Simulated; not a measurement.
Molecular dynamics on a 2×2×1 supercell (16 atoms) of GaAs (wurtzite), relaxed with r2SCAN. Forces come from r2SCAN in a plane-wave code: Langevin thermostat and barostat (NPT), 300 K, steps of 2 fs. Computed, non-magnetic; the trajectory is short and the cell small, so nothing here is a converged average. The structure comes from a prototype and may be hypothetical.

```yaml
crystal:
  lattice:
    - [7.9887848656, 0.0, 0.0]
    - [-3.9943924328, 6.918490639, 0.0]
    - [0.0, 0.0, 6.5845663545]
  atoms:
    - { symbol: Ga, position: [0.1666666667, 0.3333333333, 0.0005888397] }
    - { symbol: Ga, position: [0.3333333333, 0.1666666667, 0.5005888397] }
    - { symbol: As, position: [0.1666666667, 0.3333333333, 0.3744111603] }
    - { symbol: As, position: [0.3333333333, 0.1666666667, 0.8744111603] }
    - { symbol: Ga, position: [0.1666666667, 0.8333333333, 0.0005888397] }
    - { symbol: Ga, position: [0.3333333333, 0.6666666667, 0.5005888397] }
    - { symbol: As, position: [0.1666666667, 0.8333333333, 0.3744111603] }
    - { symbol: As, position: [0.3333333333, 0.6666666667, 0.8744111603] }
    - { symbol: Ga, position: [0.6666666667, 0.3333333333, 0.0005888397] }
    - { symbol: Ga, position: [0.8333333333, 0.1666666667, 0.5005888397] }
    - { symbol: As, position: [0.6666666667, 0.3333333333, 0.3744111603] }
    - { symbol: As, position: [0.8333333333, 0.1666666667, 0.8744111603] }
    - { symbol: Ga, position: [0.6666666667, 0.8333333333, 0.0005888397] }
    - { symbol: Ga, position: [0.8333333333, 0.6666666667, 0.5005888397] }
    - { symbol: As, position: [0.6666666667, 0.8333333333, 0.3744111603] }
    - { symbol: As, position: [0.8333333333, 0.6666666667, 0.8744111603] }
kpoints:
  mp_grid: { grid: [3, 3, 2] }
hamiltonian:
  xc: r2scan
scf:
  occupations: { method: fermi_dirac, width: 0.026 }
md:
  ensemble: npt_langevin
  temperature: 300
  timestep: 2.0
  n_steps: 40
  initial_velocities: maxwell_boltzmann
  seed: 6947
```

Run as `dft run input.yaml --threads 4 --pin off --max-ram 3686MiB --backend cpu --events-out ev --progress --plain --runs-dir out`. It ended after 7.6 min on 4 threads of Intel(R) Xeon(R) Platinum 8259CL CPU @ 2.50GHz (Skylake/Cascade Lake) (shared host); peak host memory 2.5 GiB.

```
step  t (fs)  T (K)  free energy F from step 0 (meV/atom)  kinetic energy (meV/atom)  pressure (GPa)  volume (Å³/atom)  largest force (eV/Å)
   0       0    281                                   0.0                       36.4            0.12             22.75                  0.00
   1       2    271                                   0.2                       35.0            0.10             22.75                  0.12
   2       4    274                                   0.8                       35.4            0.07             22.76                  0.24
   3       6    269                                   1.7                       34.8            0.03             22.78                  0.36
   4       8    259                                   3.0                       33.5           -0.03             22.80                  0.47
   5      10    245                                   4.5                       31.6           -0.08             22.82                  0.58
   6      12    229                                   6.2                       29.6           -0.12             22.84                  0.69
   7      14    226                                   8.1                       29.2           -0.14             22.85                  0.80
   8      16    209                                  10.1                       27.0           -0.17             22.87                  0.91
   9      18    204                                  12.3                       26.4           -0.20             22.88                  1.00
  10      20    200                                  14.6                       25.8           -0.22             22.90                  1.08
  11      22    189                                  16.8                       24.5           -0.23             22.91                  1.14
  12      24    174                                  19.1                       22.5           -0.24             22.92                  1.20
  13      26    162                                  21.2                       21.0           -0.25             22.93                  1.24
  14      28    148                                  23.2                       19.2           -0.25             22.94                  1.27
  15      30    127                                  24.8                       16.4           -0.27             22.94                  1.30
  16      32    118                                  26.2                       15.2           -0.30             22.95                  1.32
```

The temperature goes from 281 K to 118 K in 32 fs. The thermostat hasn't had time to restore it. The atoms start on their lattice sites with kinetic energy alone, so much of it first passes into potential energy. The job's limit cut the run after 16 of 40 steps.

Positions (Å) and forces (eV/Å) at step 16:
```
cell (Å): 8.013 0.000 0.000; -4.007 6.940 0.000; 0.000 0.000 6.605
Ga   0.032   2.230  -0.057    -0.136   0.770   0.745
Ga   1.977   1.131   3.399    -0.013   0.654  -0.431
As  -0.067   2.280   2.484     1.015   0.758  -0.341
As   2.054   1.187   5.854     0.053  -0.718  -0.448
Ga  -2.066   5.747  -0.038     0.479   0.215   0.148
Ga   0.008   4.694   3.327    -0.093  -0.501  -1.077
As  -2.021   5.836   2.448     0.793  -0.100  -0.108
As  -0.025   4.594   5.678    -0.062   0.047   1.314
Ga   4.048   2.317   0.024     0.145   0.107   0.472
Ga   6.042   1.168   3.319    -0.575  -0.546  -0.151
As   4.026   2.326   2.516    -0.226  -0.279  -0.108
As   6.043   1.178   5.770    -0.346  -0.300  -0.153
Ga   1.982   5.793  -0.076    -0.406  -0.026   0.588
Ga   4.102   4.661   3.256    -0.629  -0.423   0.607
As   2.052   5.742   2.459    -0.296   0.420  -0.213
As   3.954   4.619   5.815     0.295  -0.079  -0.844
```
